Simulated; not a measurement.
# 1H monolayer MoSe2, cell of 3 atoms

Wanted: energy, pressure and frontier levels of the defect-free cell (PBEsol, HSE06 and r²SCAN).

Method: density functional theory, PAW datasets, plane waves.

## Step 1: The starting cell

3 atoms (1 Mo, 2 Se); a = 3.267 Å, b = 3.267 Å, c = 18.000 Å, α = 90.00°, β = 90.00°, γ = 120.00°.

Plan of the steps: (2) PBEsol single point at a 9×9×1 mesh, on 1 × NVIDIA GB300 with 8 threads of Arm Neoverse-V2; (3) HSE06 single point at a 9×9×1 mesh, on 1 × NVIDIA GB300 with 8 threads of Arm Neoverse-V2; (4) r²SCAN single point at a 9×9×1 mesh, on 1 × NVIDIA GB300 with 8 threads of Arm Neoverse-V2.

Structure file:

```
Mo Se
1.0
     3.26750    0.00000    0.00000
    -1.63375    2.82974    0.00000
     0.00000    0.00000   18.00000
Mo Se
1 2
Cartesian
  0.0000 1.8865 9.0000
  1.6338 0.9432 10.6631
  1.6338 0.9432 7.3369
```

## Step 2: PBEsol on the given atoms

Input file in.yaml:

```yaml
crystal:
  lattice:
    - [3.267499, 0.000000, 0.000000]
    - [-1.633749, 2.829737, 0.000000]
    - [0.000000, 0.000000, 18.000000]
  atoms:
    - { symbol: Mo, position: [0.333333, 0.666667, 0.500000] }
    - { symbol: Se, position: [0.666667, 0.333333, 0.592395] }
    - { symbol: Se, position: [0.666667, 0.333333, 0.407605] }
kpoints:
  mp_grid: { grid: [9, 9, 1] }
  band_path: { path: [VBM, CBM], npoints: 2 }
hamiltonian:
  xc: pbesol
scf:
  occupations: { method: fermi_dirac, width: 0.01 }
output:
  forces: true
  eigenvalues: true
  stress: true
  populations: true
```

Only the run's report was kept, not its log:

| item | value |
| --- | --- |
| plane waves | 3313 |
| k points | 12 |
| bands | 28 |
| electrons | 46 |
| SCF iterations | 7 |
| free energy (eV) | -15747.9947 |
| E at zero smearing (eV) | -15747.9947 |
| Fermi energy (eV) | 1.724 |
| largest force (eV/Å) | 0.000 on atom 2 |
| pressure (GPa) | 0.00 |

Run time: 2.3 s. Hardware: 1 × NVIDIA GB300 with 8 threads of Arm Neoverse-V2, shared host; peak host memory 1.6 GiB.

At a 9×9×1 mesh the filled levels end at 0.932 eV and the empty ones begin at 2.516 eV, a spacing of 1.58 eV.

Between the zone's band edges, which the band path joins, the gap is 1.584 eV.

## Step 3: HSE06 on the same atoms

in.yaml: that of step 2 with these lines changed.

```diff
@@ -13,3 +13,3 @@
 hamiltonian:
-  xc: pbesol
+  xc: hse06
 scf:
@@ -19,3 +19,2 @@
   eigenvalues: true
-  stress: true
   populations: true
```

From the report of the run (the log itself wasn't saved):

| item | value |
| --- | --- |
| plane waves | 3313 |
| k points | 12 |
| bands | 28 |
| electrons | 46 |
| SCF iterations | 20 |
| outer exchange loops | 3 |
| free energy (eV) | -15901.1699 |
| E at zero smearing (eV) | -15901.1699 |
| Fermi energy (eV) | 1.653 |
| largest force (eV/Å) | 0.153 on atom 2 |

Wall time 26 s (1 × NVIDIA GB300 with 8 threads of Arm Neoverse-V2, shared host); peak host memory 2.5 GiB.

At a 9×9×1 mesh the filled levels end at 0.630 eV and the empty ones begin at 2.676 eV, a spacing of 2.05 eV.

Between the zone's band edges, which the band path joins, the gap is 2.046 eV.

## Step 4: r²SCAN single point

in.yaml: that of step 3 with these lines changed.

```diff
@@ -13,3 +13,3 @@
 hamiltonian:
-  xc: hse06
+  xc: r2scan
 scf:
```

Only the run's report was kept, not its log:

| item | value |
| --- | --- |
| plane waves | 4187 |
| k points | 12 |
| bands | 28 |
| electrons | 46 |
| SCF iterations | 7 |
| free energy (eV) | -15926.0280 |
| E at zero smearing (eV) | -15926.0280 |
| Fermi energy (eV) | 1.657 |
| largest force (eV/Å) | 0.139 on atom 2 |

It took 2.7 s on 1 × NVIDIA GB300 with 8 threads of Arm Neoverse-V2, shared host; peak host memory 1.9 GiB.

Top filled level 0.817 eV, lowest empty level 2.497 eV: 1.68 eV apart at a 9×9×1 mesh.

Between the zone's band edges, which the band path joins, the gap is 1.680 eV.

## Step 5: What came out

```
 level         time  top filled to lowest empty (eV)  gap over the zone (eV)  energy (eV/atom)  pressure (GPa)
PBEsol  2.3 s (GPU)                             1.58                    1.58        -5249.3316            0.00
 HSE06   26 s (GPU)                             2.05                    2.05        -5300.3900               -
r²SCAN  2.7 s (GPU)                             1.68                    1.68        -5308.6760               -
```

**In words.** At the same k points, PBEsol gives a spacing 0.46 eV smaller and r²SCAN gives a spacing 0.37 eV smaller than the 2.05 eV of HSE06. The HSE06 single point took about 12 times as long as the PBEsol one on the same kind of device. Spin–orbit coupling is left out, which matters for the band edges of the heavier elements here.
